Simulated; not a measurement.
# Ni(111) / 1 layer Zn(0001) / Ni(111): resistance against film thickness, part 2 of 3

How does the resistance across the layers grow with the film in Ni(111) / 1 layer Zn(0001) / Ni(111)?

unnamed code; plane-wave DFT, PBE, PAW files, collinear spin; ballistic transport by layer matching (Landauer), zero bias.

So far. Step 2 (With 1 layer): Open channels over k1 and k2. At 0.0080 eV from the Fermi level, spin up.

### Step 2. With 1 layer (continued)

Transmission over k1 and k2. At 0.0080 eV from the Fermi level, spin down.

Ten even steps from '_' (0.00) to '@' (1.00), each cell a mean:
```
**##**++**%%##############%%##==####++**____..::::::::::::::..____--
--==%%@@%%@@%%%%########%%%%@@%%@@%%%%++____________________________
++####@@%%@@##%%@@@@@@@@@@@@%%%%@@%%@@####++--..__________________::
++##%%@@##@@@@@@@@@@@@@@@@@@@@@@@@@@@@##@@%%##++::..____________..--
++##%%%%%%@@@@@@@@@@@@@@@@@@@@@@@@@@@@@@%%@@%%##**==::__________..--
++##%%**@@@@@@@@@@@@@@@@@@%%%%@@@@@@@@@@@@@@@@######++--..______..--
++##%%**@@@@@@@@@@@@@@@@%%%%%%%%%%@@@@@@@@@@@@@@%%####**==::______--
++##%%##@@@@@@@@@@@@%%%%####****####%%%%%%@@@@@@@@@@%%%%##++::____::
::##@@%%%%@@@@@@@@%%%%####**++==++++**##%%%%@@@@@@@@@@##@@%%**______
**==##@@##@@@@@@@@@@%%%%##++==::..::--++**##%%@@@@@@@@@@##@@**++**++
######@@%%@@@@@@@@@@@@%%##**==::____..--++##%%%%@@@@@@@@@@@@%%@@****
**++**##%%@@%%@@@@@@@@@@%%##**==--....::==**##%%@@@@@@@@@@@@%%@@%%++
--..::..**@@%%%%@@@@@@@@%%%%##**++==--==++**####%%@@@@@@@@@@##@@%%**
++..____--**%%%%%%@@@@@@@@@@%%%%####******####%%%%%%@@@@@@@@@@%%%%##
++::____..--++##%%##@@@@@@@@@@@@@@%%%%######%%%%@@@@@@@@@@@@@@**%%##
++--..______::==**####%%@@@@@@@@@@@@@@@@%%%%%%@@@@@@@@@@@@@@@@**%%##
++--..________..--++####%%@@@@@@@@@@@@@@@@@@@@@@@@@@@@@@@@@@@@##%%##
++--..____________::==**##%%%%%%@@@@@@@@@@@@@@@@@@@@@@@@@@@@**%%%%##
++::________________..::++##%%%%@@@@@@@@@@@@@@@@@@@@@@@@%%@@%%@@%%##
::..____________________..::--==@@%%@@%%%%%%%%##%%##%%##%%@@%%@@##++
**..____..................____##**##%%++%%%%%%########%%%%%%**##****
##++++__--================--__##++%%++**--++****************++..##**
```
Columns: k1 (b1) from -0.5 to 0.471; rows upwards: k2 (b2) from -0.5 to 0.471.

Spin density in the ca plane at fractional y = 0.667, with atoms of Ni and Zn within 0.2 Å of it.

Ten even steps from '0' (0.0 e/Å³) to '9' (1.9 e/Å³), each cell a mean:
```
00000000000000000000000000000000000000000000
00000000000000000000000000000000000000000000
00000000000000000000000000000000000000000000
00000002200000000000000000000000000000000012
00000017710000000000000000000000000000000039
00000017710000000000000000000000000000000039
00000002200000000000000000000000000000000012
00000000000000000000000000000000000000000000
```
Columns run along c (16.0 Å, from fractional 0.02 to 0.86 of the cell), rows up along a (2.5 Å). Atoms in or near the plane, at fractional coordinates: Ni at (0.16, 0.33), Zn at (0.50, 0.33), Ni at (0.84, 0.33).

ELF of down spins in the ca plane at fractional y = 0.667, with atoms of Ni and Zn within 0.2 Å of it. It is the smooth field of the valence electrons, not physical close to the nuclei.

Values, 5 rows by 16 columns, each cell a mean:
```
0.20 0.21 0.26 0.26 0.20 0.21 0.21 0.19 0.26 0.26 0.24 0.20 0.22 0.20 0.22 0.25
0.20 0.21 0.21 0.22 0.21 0.21 0.20 0.19 0.23 0.20 0.23 0.19 0.22 0.19 0.22 0.21
0.25 0.28 0.34 0.30 0.29 0.24 0.25 0.29 0.18 0.04 0.23 0.28 0.25 0.25 0.27 0.37
0.26 0.30 0.38 0.33 0.31 0.26 0.27 0.31 0.17 0.02 0.23 0.31 0.26 0.26 0.28 0.42
0.21 0.23 0.23 0.22 0.22 0.21 0.21 0.21 0.22 0.15 0.23 0.19 0.22 0.20 0.23 0.23
```
Columns run along c (16.0 Å, from fractional 0.02 to 0.86 of the cell), rows up along a (2.5 Å). Atoms in or near the plane, at fractional coordinates: Ni at (0.16, 0.33), Zn at (0.50, 0.33), Ni at (0.84, 0.33).

Electrostatic potential energy in the ca plane at fractional y = 0.667, with atoms of Ni and Zn within 0.2 Å of it. With pseudopotentials it is smooth inside the atoms' cores, unlike the true potential.

Ten even steps from '0' (-40 eV) to '9' (19 eV), each cell a mean:
```
86568999999975689855799998999986579975589999
86569999999975689865799998899986568985589999
98789986689987799977899976689997789987789976
99999851148998999999999843369999999999999720
99999820027999999999999731248999999999999500
99999820027999999999999731248999999999999500
99999851148999999999999843369999999999999720
98789986579987899977899975689998789987789975
```
Columns run along c (16.0 Å, from fractional 0.02 to 0.86 of the cell; values clipped at the 3rd and 97th percentile), rows up along a (2.5 Å). Atoms in or near the plane, at fractional coordinates: Ni at (0.16, 0.33), Zn at (0.50, 0.33), Ni at (0.84, 0.33).

The lead's potential steps by 1 meV from period to period, small in itself. The program estimates the junction's conductance to 1.3 % from the k-mesh, 0.4 % from the leads' distance from neutral and 1 % from their steps.

By hand: 1/G − 1/G_lead = 1/0.8617 − 1/1.704 = 0.574 fΩ m² with G in 10¹⁵ S/m²; the program, which takes the two spins apart, gives 0.323.

### Step 3. With 3 layers, k-mesh 17×17×1, film layers 3

The stack now holds 3 film layers; the k-mesh follows the cell, and the energies span -0.27 to 0.27 eV.

System of this step: Ni(111) / 3 layers Zn(0001) / Ni(111). The cell holds 11 atoms: 8 Ni and 3 Zn. Its edges and angles: a = 2.492 Å, b = 2.492 Å, c = 24.762 Å, α = 90.0°, β = 90.0°, γ = 120.0°. It derives from Ni and Zn. Regions: lead, 8 atoms (8 Ni); films, 3 atoms (3 Zn). The structure is stacked along c, and the current runs across the ab planes.

input.yaml

```yaml
crystal:
  lattice:
    - [2.4918442969, 0.0, 0.0]
    - [-1.2459221485, 2.1580004634, 0.0]
    - [0.0, 0.0, 24.7624876207]
  atoms:
    - { symbol: Ni, position: [0.0, 0.0, 0.0410819458], spin: 1.0 }
    - { symbol: Ni, position: [0.3333333333, 0.6666666667, 0.1232458374], spin: 1.0 }
    - { symbol: Ni, position: [0.6666666667, 0.3333333333, 0.205409729], spin: 1.0 }
    - { symbol: Ni, position: [0.0, 0.0, 0.2875736206], spin: 1.0 }
    - { symbol: Zn, position: [0.3333333333, 0.6666666667, 0.3857703776] }
    - { symbol: Zn, position: [0.6666666667, 0.3333333333, 0.5] }
    - { symbol: Zn, position: [0.3333333333, 0.6666666667, 0.6142296224] }
    - { symbol: Ni, position: [0.6666666667, 0.3333333333, 0.7124263794], spin: 1.0 }
    - { symbol: Ni, position: [0.0, 0.0, 0.794590271], spin: 1.0 }
    - { symbol: Ni, position: [0.3333333333, 0.6666666667, 0.8767541626], spin: 1.0 }
    - { symbol: Ni, position: [0.6666666667, 0.3333333333, 0.9589180542], spin: 1.0 }
magnetization:
  spin_polarized: true
kpoints:
  mp_grid: { grid: [17, 17, 1] }
hamiltonian:
  xc: pbe
scf:
  occupations: { method: fermi_dirac, width: 0.1 }
output:
  transmission:
    leads: [[0, 1]]
    kmesh: [34, 34]
    e_range: [-0.27, 0.27]
    de: 0.036
  write_potential: true
  write_density: true
  volumetric_format: npy
```

The run is started by

```
$ dft run input.yaml --threads 4 --pin off --max-ram 8192MiB --backend cpu --events-out ev --progress --plain --runs-dir out
```

Numbers of over 12 decimals in the logs are rounded to 6 here.

What it wrote:

```text
[...]
Crystal: 11 atoms, lattice volume = 133.158 Å³
Basis set: ecut = 420 eV, 2513 PW (Γ)
Bands: 113, of which v1, the nominal top of the filled ones, is band 90 counted from 1 (89 counted from 0)
Symmetry: 6 space group operations
[...]
k-points: 33 of 289 (time reversal used)
[...]
Starting moments: Σ|m| = 8 μB on 8 of 11 sites
[...]
points     : 114, standing for a mesh of 34 x 34
[...]
filled         : 17.4 meV under the level at which it is neutral
    channels       : 6.358131e-1 up, 1.766436e0 down
[...]
slowest decay  : 0.0686 /Å at (0.0294, 0.0000)
  junction   : crystal 0 to crystal 0, 0.69 to 23.42 Å
    transmission   : 3.300825e-1 up, 4.929022e-1 down
[...]
resistance     : 1.0199e-3 Ω µm² beyond half of each lead's own
[key lines of the parts left out:]
SCF converged after 25 iterations
Magnetization: 4.8102 μB (92.4051 up, 87.5949 down)
Free energy (F): -56674.738930 eV
Fermi energy:    15.531577 eV
```

The job ended after 2.3 min (4 threads of Arm Neoverse V2, shared host; peak memory 1.1 GiB).

Numbers from this step:

```yaml
free_energy: -56674.7389 eV
energy_at_zero_smearing: -56674.5095 eV
fermi_energy: 15.53 eV
magnetization: 4.810 μB
absolute_magnetization: 5.543 μB
step_of_the_lead_s_potential: 3.7 meV
conductance_of_the_junction: 5.87e14 S/m²
junction_conductance_per_cell: 0.4077 G₀
estimated_errors_of_the_junction_s_conductance: 0.5, 1, 2, 191.4, 0.2 % (energy step, band edges, k-mesh, leads' steps, distance from neutral)
area_resistance_that_the_stack_adds_contact_term_taken_off_spin_by_spin: 1.020 fΩ m²
```

Per spin. Transmission, zone mean against energy, zero at the Fermi level:

| energy (eV) | T up | T down |
| --- | --- | --- |
| -0.270 | 0.296 | 0.361 |
| -0.234 | 0.300 | 0.385 |
| -0.198 | 0.304 | 0.440 |
| -0.162 | 0.307 | 0.448 |
| -0.126 | 0.309 | 0.438 |
| -0.090 | 0.315 | 0.476 |
| -0.054 | 0.321 | 0.489 |
| -0.018 | 0.326 | 0.480 |
| 0.018 | 0.330 | 0.493 |
| 0.054 | 0.333 | 0.482 |
| 0.090 | 0.336 | 0.488 |
| 0.126 | 0.339 | 0.479 |
| 0.162 | 0.341 | 0.455 |
| 0.198 | 0.343 | 0.426 |
| 0.234 | 0.346 | 0.380 |
| 0.270 | 0.349 | 0.353 |

The conductance of the junction is 5.9e14 S/m², 32 % under the 8.6e14 S/m² of the last finished run. The estimate from the leads' steps, 191 %, is larger still.

### Step 4. With 5 layers, k-mesh 17×17×1, film layers 5

The stack now holds 5 film layers; the k-mesh follows the cell, and the energies span -0.27 to 0.27 eV.

System of this step: Ni(111) / 5 layers Zn(0001) / Ni(111). The cell holds 13 atoms: 8 Ni and 5 Zn. Its edges and angles: a = 2.492 Å, b = 2.492 Å, c = 30.420 Å, α = 90.0°, β = 90.0°, γ = 120.0°. It derives from Ni and Zn. Regions: lead, 8 atoms (8 Ni); films, 5 atoms (5 Zn). The structure is stacked along c, and the current runs across the ab planes.

input.yaml, the sections that differ from step 3:

```yaml
crystal:
  lattice:
    - [2.4918442969, 0.0, 0.0]
    - [-1.2459221485, 2.1580004634, 0.0]
    - [0.0, 0.0, 30.4197068418]
  atoms:
    - { symbol: Ni, position: [0.0, 0.0, 0.0334418467], spin: 1.0 }
    - { symbol: Ni, position: [0.3333333333, 0.6666666667, 0.1003255402], spin: 1.0 }
    - { symbol: Ni, position: [0.6666666667, 0.3333333333, 0.1672092337], spin: 1.0 }
    - { symbol: Ni, position: [0.0, 0.0, 0.2340929272], spin: 1.0 }
    - { symbol: Zn, position: [0.3333333333, 0.6666666667, 0.3140278192] }
    - { symbol: Zn, position: [0.6666666667, 0.3333333333, 0.4070139096] }
    - { symbol: Zn, position: [0.3333333333, 0.6666666667, 0.5] }
    - { symbol: Zn, position: [0.6666666667, 0.3333333333, 0.5929860904] }
    - { symbol: Zn, position: [0.3333333333, 0.6666666667, 0.6859721808] }
    - { symbol: Ni, position: [0.6666666667, 0.3333333333, 0.7659070728], spin: 1.0 }
    - { symbol: Ni, position: [0.0, 0.0, 0.8327907663], spin: 1.0 }
    - { symbol: Ni, position: [0.3333333333, 0.6666666667, 0.8996744598], spin: 1.0 }
    - { symbol: Ni, position: [0.6666666667, 0.3333333333, 0.9665581533], spin: 1.0 }
# magnetization, kpoints, hamiltonian, scf, output: as in step 3
```

What it wrote:

```text
[...]
Crystal: 13 atoms, lattice volume = 163.579 Å³
Basis set: ecut = 420 eV, 3083 PW (Γ)
Bands: 128, of which v1, the nominal top of the filled ones, is band 102 counted from 1 (101 counted from 0)
Symmetry: 6 space group operations
[...]
k-points: 33 of 289 (time reversal used)
[...]
Starting moments: Σ|m| = 8 μB on 8 of 13 sites
[...]
points     : 114, standing for a mesh of 34 x 34
[...]
filled         : 17.2 meV under the level at which it is neutral
    channels       : 6.358131e-1 up, 1.766436e0 down
[...]
slowest decay  : 0.0682 /Å at (0.0294, 0.0000)
  junction   : crystal 0 to crystal 0, 0.69 to 29.08 Å
    transmission   : 3.035238e-1 up, 3.675336e-1 down
[...]
resistance     : 1.3474e-3 Ω µm² beyond half of each lead's own
[key lines of the parts left out:]
SCF converged after 26 iterations
Magnetization: 4.8113 μB (104.4056 up, 99.5944 down)
Free energy (F): -63312.668750 eV
Fermi energy:    14.649578 eV
```

The job ended after 3 min (4 threads; peak memory 1.5 GiB; 11 min of CPU time).

Numbers from this step:

```
free energy                                                                : -63312.6687 eV
energy at zero smearing                                                    : -63312.4292 eV
Fermi energy                                                               : 14.65 eV
magnetization                                                              : 4.811 μB
absolute magnetization                                                     : 5.550 μB
step of the lead's potential                                               : 3.6 meV
conductance of the junction                                                : 4.76e14 S/m²
junction conductance per cell                                              : 0.3300 G₀
estimated errors of the junction's conductance                             : 0.3, 1, 1.5, 155.4, 0.9 % (energy step, band edges, k-mesh, leads' steps, distance from neutral)
area resistance that the stack adds (contact term taken off, spin by spin) : 1.347 fΩ m²
```

Per spin. Transmission, zone mean against energy, zero at the Fermi level:

| energy (eV) | T up | T down |
| --- | --- | --- |
| -0.270 | 0.271 | 0.292 |
| -0.234 | 0.275 | 0.316 |
| -0.198 | 0.279 | 0.368 |
| -0.162 | 0.283 | 0.333 |
| -0.126 | 0.287 | 0.328 |
| -0.090 | 0.291 | 0.338 |
| -0.054 | 0.295 | 0.344 |
| -0.018 | 0.299 | 0.348 |
| 0.018 | 0.304 | 0.368 |
| 0.054 | 0.308 | 0.368 |
| 0.090 | 0.312 | 0.367 |
| 0.126 | 0.316 | 0.391 |
| 0.162 | 0.321 | 0.382 |
| 0.198 | 0.325 | 0.372 |
| 0.234 | 0.330 | 0.346 |
| 0.270 | 0.334 | 0.352 |

The conductance of the junction is 4.8e14 S/m², 19 % under the 5.9e14 S/m² of the last finished run. The estimate from the leads' steps, 155 %, is larger still.

### Step 5. With 7 layers, k-mesh 17×17×1, film layers 7

The stack now holds 7 film layers; the k-mesh follows the cell, and the energies span -0.27 to 0.27 eV.

System of this step: Ni(111) / 7 layers Zn(0001) / Ni(111). The cell holds 15 atoms: 8 Ni and 7 Zn. Its edges and angles: a = 2.492 Å, b = 2.492 Å, c = 36.077 Å, α = 90.0°, β = 90.0°, γ = 120.0°. It derives from Ni and Zn. Regions: lead, 8 atoms (8 Ni); films, 7 atoms (7 Zn). The structure is stacked along c, and the current runs across the ab planes.

input.yaml, the sections that differ from step 4:

```yaml
crystal:
  lattice:
    - [2.4918442969, 0.0, 0.0]
    - [-1.2459221485, 2.1580004634, 0.0]
    - [0.0, 0.0, 36.076926063]
  atoms:
    - { symbol: Ni, position: [0.0, 0.0, 0.0281978341], spin: 1.0 }
    - { symbol: Ni, position: [0.3333333333, 0.6666666667, 0.0845935022], spin: 1.0 }
    - { symbol: Ni, position: [0.6666666667, 0.3333333333, 0.1409891703], spin: 1.0 }
    - { symbol: Ni, position: [0.0, 0.0, 0.1973848384], spin: 1.0 }
    - { symbol: Zn, position: [0.3333333333, 0.6666666667, 0.2647851478] }
    - { symbol: Zn, position: [0.6666666667, 0.3333333333, 0.3431900985] }
    - { symbol: Zn, position: [0.3333333333, 0.6666666667, 0.4215950493] }
    - { symbol: Zn, position: [0.6666666667, 0.3333333333, 0.5] }
    - { symbol: Zn, position: [0.3333333333, 0.6666666667, 0.5784049507] }
    - { symbol: Zn, position: [0.6666666667, 0.3333333333, 0.6568099015] }
    - { symbol: Zn, position: [0.3333333333, 0.6666666667, 0.7352148522] }
    - { symbol: Ni, position: [0.6666666667, 0.3333333333, 0.8026151616], spin: 1.0 }
    - { symbol: Ni, position: [0.0, 0.0, 0.8590108297], spin: 1.0 }
    - { symbol: Ni, position: [0.3333333333, 0.6666666667, 0.9154064978], spin: 1.0 }
    - { symbol: Ni, position: [0.6666666667, 0.3333333333, 0.9718021659], spin: 1.0 }
# magnetization, kpoints, hamiltonian, scf, output: as in step 4
```

What it wrote:

```text
[...]
Crystal: 15 atoms, lattice volume = 194.000 Å³
Basis set: ecut = 420 eV, 3655 PW (Γ)
Bands: 142, of which v1, the nominal top of the filled ones, is band 114 counted from 1 (113 counted from 0)
Symmetry: 6 space group operations
[...]
k-points: 33 of 289 (time reversal used)
[...]
Starting moments: Σ|m| = 8 μB on 8 of 15 sites
[...]
points     : 114, standing for a mesh of 34 x 34
[...]
filled         : 16.7 meV under the level at which it is neutral
    channels       : 6.254325e-1 up, 1.766436e0 down
[...]
slowest decay  : 0.0067 /Å at (0.2941, 0.1471)
  junction   : crystal 0 to crystal 0, 0.69 to 34.73 Å
    transmission   : 2.775555e-1 up, 3.314051e-1 down
[...]
resistance     : 1.5667e-3 Ω µm² beyond half of each lead's own
[key lines of the parts left out:]
SCF converged after 24 iterations
Magnetization: 4.8002 μB (116.4001 up, 111.5999 down)
Free energy (F): -69950.612802 eV
Fermi energy:    14.044088 eV
```

Wall time 3.7 min (4 threads); peak memory 1.8 GiB; 14 min of CPU time.

Numbers from this step:

* free energy: -69950.6128 eV
* energy at zero smearing: -69950.3672 eV
* Fermi energy: 14.04 eV
* magnetization: 4.800 μB
* absolute magnetization: 5.538 μB
* step of the lead's potential: 3.7 meV
* ballistic conductance of the lead: 1.71e15 S/m²
* estimated errors of the lead's conductance: 0, 1.8, 0.9 % (band edges, k-mesh, distance from neutral)
* conductance of the junction: 4.31e14 S/m²
* junction conductance per cell: 0.2989 G₀
* estimated errors of the junction's conductance: 0.2, 0.2, 3.1, 1.9, 0.9 % (energy step, band edges, k-mesh, leads' steps, distance from neutral)
* area resistance that the stack adds (contact term taken off, spin by spin): 1.567 fΩ m²

(Continued in part 3 of 3.)

[Logs are printed without paths, hosts, clocks, repeated set-up lines and the standing remarks that a program may print on its own settings, such as how far it seeks lower states.]

[Hosts, paths, dates, database ids (printed as entryN), source tags and the programs' standing remarks are cut or masked in the printed files.]
